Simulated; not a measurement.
This is a relaxation of cell and atoms with the program on HfSiO4 in the borrowed NdInCu4 type (No. 216); the level of theory is PBEsol. It starts from a supercell of the PBEsol minimum, slightly strained and with each coordinate displaced at random by about 0.03 Å.

```yaml
crystal:
  lattice:
    - [0.0196836707, 6.2257420044, 6.1475860524]
    - [3.1285131243, -0.0018730846, 3.0855079462]
    - [3.1040492913, 3.1001220893, 0.0225907483]
  atoms:
    - { symbol: Hf, position: [0.1238667377, 0.2487956423, 0.2579930739] }
    - { symbol: Si, position: [0.0004266149, -0.003211375, 0.0042601907] }
    - { symbol: O, position: [0.3024608709, 0.61917287, 0.6266414679] }
    - { symbol: O, position: [0.3125659132, 0.6184402935, 0.1277818336] }
    - { symbol: O, position: [0.3185915105, 0.1356179325, 0.5977517855] }
    - { symbol: O, position: [0.071484495, 0.6234394053, 0.6062453808] }
    - { symbol: Hf, position: [0.6258752194, 0.2578526286, 0.2515191304] }
    - { symbol: Si, position: [0.5044887843, 0.0061863151, 0.0028072935] }
    - { symbol: O, position: [0.8059399731, 0.6367532062, 0.6375871803] }
    - { symbol: O, position: [0.8097891433, 0.6280414501, 0.1277689607] }
    - { symbol: O, position: [0.8127115584, 0.1259056025, 0.6301854694] }
    - { symbol: O, position: [0.5699143258, 0.6209345636, 0.6105797187] }
kpoints:
  mp_grid: { grid: [6, 6, 6] }
hamiltonian:
  xc: pbesol
scf:
  occupations: { method: fermi_dirac, width: 0.05 }
relax:
  f_tol: 0.01
  cell: {}
  max_steps: 120
output:
  write_density: true
  write_potential: true
  elf: true
  volumetric_format: npy
```

Of the 37 recorded frames of the trajectory, 13 are shown, each with positions in Å and forces in eV/Å. The last, and any step after a large change of cell, is solved on a basis re-selected at its cell; pressure is positive in compression.

Step 1: energy 0.0 meV/atom from step 1, largest force component 1.410 eV/Å, pressure +3.43 GPa
```xyz
12
Lattice="0.0197 6.2257 6.1476 3.1285 -0.0019 3.0855 3.1040 3.1001 0.0226" Properties=species:S:1:pos:R:3:forces:R:3 pbc="T T T"
Hf    1.5816    1.5705    1.5350    0.0431    0.3058    0.1436
Si    0.0032    0.0159   -0.0072   -0.0103    0.4747   -0.1433
O     3.8882    3.8245    3.7840    1.1943    0.3116   -0.2294
O     2.3376    2.3409    3.8326   -0.8095   -0.5184    0.4296
O     2.2860    3.8363    2.3905   -1.4102    0.2591    0.1187
O     3.8337    2.3233    2.3768    0.1393   -0.7516   -0.0710
Hf    1.5997    4.6758    4.6489    0.2396   -0.0778    0.2263
Si    0.0380    3.1495    3.1205    0.4558    0.4639    0.0896
O     3.9871    6.9930    6.9337    0.1890   -0.1073   -0.2622
O     2.3774    5.4365    6.9190   -0.0153    0.1232   -0.0122
O     2.3660    7.0131    5.3989    0.1590    0.2273    0.2528
O     3.8491    5.4398    5.4333   -0.1747   -0.7106   -0.5426
```

Step 2: energy -71.1 meV/atom from step 1, largest force component 1.852 eV/Å, pressure -1.20 GPa
```xyz
12
Lattice="0.0711 6.2911 6.0855 3.2038 -0.0008 3.0792 3.1667 3.1448 0.0359" Properties=species:S:1:pos:R:3:forces:R:3 pbc="T T T"
Hf    1.6236    1.6267    1.5322    0.2118    0.6782    0.0785
Si    0.0140    0.0646   -0.0165   -0.0289    0.8326   -0.2664
O     4.0434    3.8587    3.7094    1.5553   -0.4836   -1.5899
O     2.3622    2.3430    3.8492   -0.4185    0.0629    0.3357
O     2.2460    3.8713    2.4192   -1.8520   -0.4338    1.2280
O     3.8950    2.3003    2.3695   -0.6291   -1.0807    0.3198
Hf    1.6982    4.7333    4.6322    0.3253    0.0690    0.4671
Si    0.0925    3.2204    3.1058    0.7149    0.9230    0.2898
O     4.1678    7.0538    6.8574    0.8123   -0.3639   -0.5905
O     2.4810    5.5188    6.8743   -0.0367    0.2592    0.0483
O     2.4919    7.1271    5.3781    0.3677    0.5641    0.3622
O     3.9235    5.4502    5.3599   -1.0220   -1.0272   -0.6828
```

Step 3: energy -297.2 meV/atom from step 1, largest force component 2.619 eV/Å, pressure -1.52 GPa
```xyz
12
Lattice="0.1212 6.3294 5.8886 3.2853 -0.0023 3.0071 3.2399 3.1822 0.0416" Properties=species:S:1:pos:R:3:forces:R:3 pbc="T T T"
Hf    1.6876    1.7121    1.4653    0.0945    0.9319   -0.0155
Si    0.0291    0.1344   -0.0347   -0.3415    1.4765   -0.7057
O     4.2634    3.8338    3.4593    2.6191   -0.7111   -2.6088
O     2.4177    2.3569    3.8250    0.0291    0.3970    1.0264
O     2.1961    3.8601    2.4414   -1.9775   -0.5108    1.6182
O     3.9057    2.2243    2.2936   -1.6719   -2.4054    0.2490
Hf    1.7840    4.7893    4.5237    0.2795    0.1686    0.6987
Si    0.1331    3.2860    3.0377    0.6478    1.0379    0.2258
O     4.4280    7.0416    6.6123    1.9633   -1.1464   -1.1528
O     2.5665    5.6168    6.6996   -0.3299    0.9644    0.7755
O     2.6555    7.2676    5.2569    0.6842    1.5216    0.6987
O     3.9324    5.4073    5.1554   -1.9966   -1.7238   -0.8095
```

Step 4: energy -580.7 meV/atom from step 1, largest force component 3.645 eV/Å, pressure -0.55 GPa
```xyz
12
Lattice="0.1542 6.3494 5.7746 3.3344 -0.0071 2.9713 3.2665 3.1909 0.0590" Properties=species:S:1:pos:R:3:forces:R:3 pbc="T T T"
Hf    1.7165    1.7722    1.4388    0.0371    0.5641   -0.0700
Si    0.0190    0.2001   -0.0643   -0.9050    2.1372   -1.4051
O     4.4557    3.7944    3.2921    3.2318   -0.2686   -2.5119
O     2.4603    2.3832    3.8272    0.4643    0.4744    1.6871
O     2.1289    3.8463    2.4840   -1.5612   -0.1698    1.4341
O     3.8647    2.1105    2.2782   -2.5112   -3.6450    0.0215
Hf    1.8384    4.8150    4.4777    0.2438    0.2957    1.0261
Si    0.1771    3.3456    3.0002    0.1580    1.1327   -0.1280
O     4.6136    6.9939    6.4598    2.8845   -1.7575   -1.4102
O     2.6056    5.6875    6.6188   -0.3697    1.5630    1.6477
O     2.7501    7.3701    5.2075    0.8005    1.7180    0.5619
O     3.8830    5.3342    5.0321   -2.4727   -2.0437   -0.8527
```

Task: How does the relaxation go on, and where does it end?

Result: The middle of the trajectory is left out here.
Step 5: energy -912.5 meV/atom from step 1, largest force component 4.003 eV/Å, pressure -5.58 GPa
```xyz
12
Lattice="0.1904 6.4168 5.7004 3.4190 -0.0042 2.9493 3.3424 3.2314 0.0698" Properties=species:S:1:pos:R:3:forces:R:3 pbc="T T T"
Hf    1.7553    1.8488    1.3989    0.4147   -0.2662   -0.3961
Si   -0.0007    0.2405   -0.1072   -1.7297    2.6052   -2.1521
O     4.7067    3.8024    3.1400    3.3581    0.0793   -1.7011
O     2.5434    2.4315    3.8828    1.2459    0.8978    2.4929
O     2.1280    3.8823    2.5246   -1.5030   -0.1708    1.1948
O     3.8524    2.0293    2.2382   -2.7102   -4.0034   -0.2584
Hf    1.8886    4.8838    4.4691    0.2590    0.1038    1.1040
Si    0.2078    3.4073    2.9782   -0.9256    1.2697   -0.3685
O     4.8939    6.9704    6.3513    3.6751   -2.0417   -1.2900
O     2.6666    5.8430    6.6070    0.0107    1.9828    1.8101
O     2.9057    7.5517    5.1815    0.8576    1.7123    0.5822
O     3.8779    5.3105    4.9464   -2.9524   -2.1687   -1.0176
```

Step 6: energy -1272.0 meV/atom from step 1, largest force component 3.612 eV/Å, pressure -8.15 GPa
```xyz
12
Lattice="0.1923 6.4875 5.6611 3.4859 0.0207 2.9051 3.4230 3.2569 0.0802" Properties=species:S:1:pos:R:3:forces:R:3 pbc="T T T"
Hf    1.7921    1.8953    1.3419    0.3915   -0.6348   -0.9037
Si   -0.0363    0.2678   -0.1635   -2.1172    2.5718   -2.6090
O     4.9344    3.8429    3.0220    2.8185   -0.0867   -0.5328
O     2.6642    2.5169    3.9821    2.3037    1.2807    3.6005
O     2.1003    3.9071    2.5719   -2.1692   -0.5850    1.0007
O     3.8197    1.9809    2.1583   -2.0608   -3.4398   -0.3627
Hf    1.8899    4.9336    4.4791    0.0588   -0.0176    0.5954
Si    0.2049    3.4553    2.9670   -1.7593    0.8766   -1.0478
O     5.1578    6.9323    6.2639    3.6123   -1.7398   -0.5659
O     2.7027    6.0396    6.6001    0.4437    2.2273    1.3605
O     3.0449    7.7388    5.1735    0.8286    1.2978    0.6762
O     3.8244    5.2893    4.8552   -2.3508   -1.7502   -1.2114
```

Step 31: energy -3258.8 meV/atom from step 1, largest force component 0.058 eV/Å, pressure +0.22 GPa
```xyz
12
Lattice="0.3250 6.9409 6.0369 3.5804 -0.2689 3.4540 3.5821 3.8980 -0.2726" Properties=species:S:1:pos:R:3:forces:R:3 pbc="T T T"
Hf    1.4938    2.4120    0.0427   -0.0068   -0.0550    0.0055
Si   -1.0176    0.5191   -1.3242    0.0383   -0.0176    0.0074
O     4.8494    4.0080    2.8097    0.0139    0.0034    0.0014
O     4.5786    2.4779    5.3099    0.0105    0.0174   -0.0255
O     1.7082    3.9847    4.1278   -0.0222   -0.0584   -0.0212
O     3.6514    1.4209    2.3831   -0.0206    0.0121    0.0073
Hf    2.1361    5.6865    5.0042   -0.0152    0.0240    0.0067
Si    0.4922    3.6556    3.1125    0.0221    0.0092    0.0019
O     6.4387    6.5266    7.0738    0.0121   -0.0004    0.0134
O     2.4599    7.3219    6.5720    0.0040    0.0182   -0.0175
O     3.6323    9.9221    4.9876   -0.0330    0.0082    0.0000
O     3.5137    4.8133    6.0274   -0.0031    0.0388    0.0218
```

Step 32: energy -3258.5 meV/atom from step 1, largest force component 0.050 eV/Å, pressure -0.04 GPa
```xyz
12
Lattice="0.3508 6.9353 6.0291 3.6007 -0.2781 3.4725 3.5903 3.9051 -0.2696" Properties=species:S:1:pos:R:3:forces:R:3 pbc="T T T"
Hf    1.4984    2.4045    0.0384    0.0057   -0.0125    0.0132
Si   -1.0210    0.5154   -1.3289    0.0043   -0.0154    0.0073
O     4.8716    3.9917    2.8213    0.0090    0.0233   -0.0165
O     4.6060    2.4754    5.3217    0.0024    0.0130   -0.0061
O     1.7249    3.9945    4.1126    0.0205   -0.0097    0.0065
O     3.6658    1.4072    2.4112   -0.0057   -0.0120    0.0140
Hf    2.1627    5.6861    5.0058   -0.0082   -0.0075   -0.0230
Si    0.5023    3.6644    3.1064    0.0188    0.0044   -0.0137
O     6.4886    6.5251    7.1003   -0.0026    0.0039    0.0232
O     2.5079    7.3169    6.5768   -0.0501    0.0402   -0.0294
O     3.6627    9.9188    4.9758    0.0221    0.0218    0.0300
O     3.5311    4.8097    6.0409   -0.0162   -0.0494   -0.0052
```

Step 33: energy -3258.6 meV/atom from step 1, largest force component 0.025 eV/Å, pressure 0.00 GPa
```xyz
12
Lattice="0.3427 6.9436 6.0298 3.5964 -0.2773 3.4680 3.5892 3.9076 -0.2720" Properties=species:S:1:pos:R:3:forces:R:3 pbc="T T T"
Hf    1.4987    2.4099    0.0373    0.0020    0.0177   -0.0254
Si   -1.0187    0.5177   -1.3308   -0.0095   -0.0004    0.0106
O     4.8656    3.9976    2.8078    0.0056   -0.0122    0.0028
O     4.6010    2.4861    5.3135   -0.0034    0.0029    0.0091
O     1.7210    3.9949    4.1145    0.0074   -0.0003    0.0001
O     3.6610    1.4119    2.4075    0.0004   -0.0009    0.0013
Hf    2.1537    5.6888    5.0050   -0.0088    0.0052   -0.0062
Si    0.4990    3.6637    3.1083    0.0030   -0.0004    0.0017
O     6.4842    6.5216    7.0951   -0.0039   -0.0009    0.0071
O     2.4975    7.3318    6.5703   -0.0069   -0.0007   -0.0067
O     3.6572    9.9353    4.9794    0.0174   -0.0061   -0.0025
O     3.5136    4.8086    6.0468   -0.0034   -0.0040    0.0082
```

Step 34: energy -3258.6 meV/atom from step 1, largest force component 0.007 eV/Å, pressure 0.00 GPa
```xyz
12
Lattice="0.3412 6.9407 6.0301 3.5959 -0.2783 3.4684 3.5894 3.9072 -0.2738" Properties=species:S:1:pos:R:3:forces:R:3 pbc="T T T"
Hf    1.4990    2.4116    0.0347    0.0012    0.0005    0.0019
Si   -1.0183    0.5190   -1.3322    0.0046   -0.0029   -0.0055
O     4.8672    3.9976    2.8065   -0.0032   -0.0006    0.0016
O     4.5981    2.4856    5.3114   -0.0004    0.0009   -0.0013
O     1.7228    3.9921    4.1119    0.0035    0.0012    0.0019
O     3.6612    1.4123    2.4054    0.0005    0.0016    0.0006
Hf    2.1518    5.6855    5.0056    0.0028   -0.0033   -0.0027
Si    0.4981    3.6605    3.1091   -0.0031    0.0018    0.0005
O     6.4865    6.5150    7.0975    0.0006   -0.0001   -0.0005
O     2.4946    7.3298    6.5699   -0.0001    0.0006    0.0025
O     3.6577    9.9333    4.9768   -0.0071    0.0026    0.0014
O     3.5063    4.8040    6.0537    0.0007   -0.0022   -0.0004
```

Step 35: energy -3260.5 meV/atom from step 1, largest force component 0.006 eV/Å, pressure +0.05 GPa
```xyz
12
Lattice="0.3412 6.9407 6.0301 3.5959 -0.2783 3.4684 3.5894 3.9072 -0.2738" Properties=species:S:1:pos:R:3:forces:R:3 pbc="T T T"
Hf    1.4990    2.4116    0.0347    0.0024   -0.0016    0.0043
Si   -1.0183    0.5190   -1.3322    0.0038   -0.0022   -0.0057
O     4.8672    3.9976    2.8065   -0.0043    0.0021    0.0013
O     4.5981    2.4856    5.3114   -0.0001    0.0009   -0.0029
O     1.7228    3.9921    4.1119    0.0032    0.0005    0.0018
O     3.6612    1.4123    2.4054    0.0001    0.0005    0.0003
Hf    2.1518    5.6855    5.0056    0.0023   -0.0017   -0.0022
Si    0.4981    3.6605    3.1091   -0.0028    0.0011    0.0002
O     6.4865    6.5150    7.0975    0.0007    0.0004   -0.0006
O     2.4946    7.3298    6.5699   -0.0001    0.0005    0.0015
O     3.6577    9.9333    4.9768   -0.0063    0.0021    0.0019
O     3.5063    4.8040    6.0537    0.0009   -0.0026    0.0001
```

Step 36: energy -3260.5 meV/atom from step 1, largest force component 0.007 eV/Å, pressure 0.00 GPa
```xyz
12
Lattice="0.3560 6.9491 6.0226 3.6011 -0.2797 3.4735 3.5913 3.9166 -0.2717" Properties=species:S:1:pos:R:3:forces:R:3 pbc="T T T"
Hf    1.4999    2.4133    0.0319    0.0048    0.0008   -0.0030
Si   -1.0217    0.5185   -1.3331   -0.0031    0.0048    0.0004
O     4.8680    3.9983    2.8084    0.0043    0.0014   -0.0030
O     4.6103    2.4894    5.3143   -0.0006   -0.0006    0.0022
O     1.7355    4.0058    4.1018   -0.0036   -0.0017   -0.0007
O     3.6625    1.4096    2.4166   -0.0062   -0.0075   -0.0028
Hf    2.1656    5.6948    5.0023   -0.0054    0.0047    0.0014
Si    0.5074    3.6689    3.1052    0.0021    0.0033    0.0020
O     6.5076    6.5289    7.1052   -0.0009    0.0001    0.0028
O     2.5134    7.3409    6.5662    0.0006   -0.0021   -0.0009
O     3.6726    9.9507    4.9705    0.0061    0.0000    0.0022
O     3.5134    4.8075    6.0537    0.0020   -0.0033   -0.0006
```

Step 37: energy -3260.6 meV/atom from step 1, largest force component 0.008 eV/Å, pressure 0.00 GPa
```xyz
12
Lattice="0.3560 6.9491 6.0226 3.6011 -0.2797 3.4735 3.5913 3.9166 -0.2717" Properties=species:S:1:pos:R:3:forces:R:3 pbc="T T T"
Hf    1.4999    2.4133    0.0319    0.0049    0.0006   -0.0028
Si   -1.0217    0.5185   -1.3331   -0.0032    0.0049    0.0005
O     4.8680    3.9983    2.8084    0.0042    0.0016   -0.0030
O     4.6103    2.4894    5.3143   -0.0005   -0.0006    0.0021
O     1.7355    4.0058    4.1018   -0.0036   -0.0018   -0.0007
O     3.6625    1.4096    2.4166   -0.0063   -0.0076   -0.0029
Hf    2.1656    5.6948    5.0023   -0.0055    0.0050    0.0014
Si    0.5074    3.6689    3.1052    0.0021    0.0032    0.0020
O     6.5076    6.5289    7.1052   -0.0009    0.0002    0.0029
O     2.5134    7.3409    6.5662    0.0006   -0.0021   -0.0010
O     3.6726    9.9507    4.9705    0.0063    0.0000    0.0022
O     3.5134    4.8075    6.0537    0.0020   -0.0033   -0.0006
```

The walk took 33 steps and changed the volume by +51.4 %. The last SCF, on a fresh basis, lies 3261 meV an atom below the first. At the end: space group P1 (No. 1), triclinic; a = 5.011 Å, b = 5.321 Å, c = 7.699 Å, α = 92.0°, β = 104.0°, γ = 114.1° in the conventional setting, 14.97 Å³ an atom. Hf is surrounded by 5 O at 1.91–2.20 Å; Si is surrounded by 4 O at 1.61–1.71 Å; O is surrounded by 1 Si at 1.61 Å and 1 Hf at 2.00 Å; O is surrounded by 1 Si at 1.63 Å and 1 Hf at 1.91 Å; O is surrounded by 1 Si at 1.62 Å and 1 Hf at 1.96 Å; O is surrounded by 1 Si at 1.62 Å and 1 Hf at 1.94 Å; Hf is surrounded by 5 O at 1.92–2.30 Å; Si is surrounded by 4 O at 1.62–1.63 Å (further sites aren't listed).

Task: It ran on 1 × NVIDIA H100 80GB HBM3 with 2 threads of AMD EPYC 7R13 Processor (Zen 3), with other jobs on the host, load about 3.2 per core. About how long did it take, and how much host memory at the peak?

Result: About 11 min, with a peak of 1.5 GiB.

(Calculated; spin-unpolarised; the phase may be known or hypothetical.)
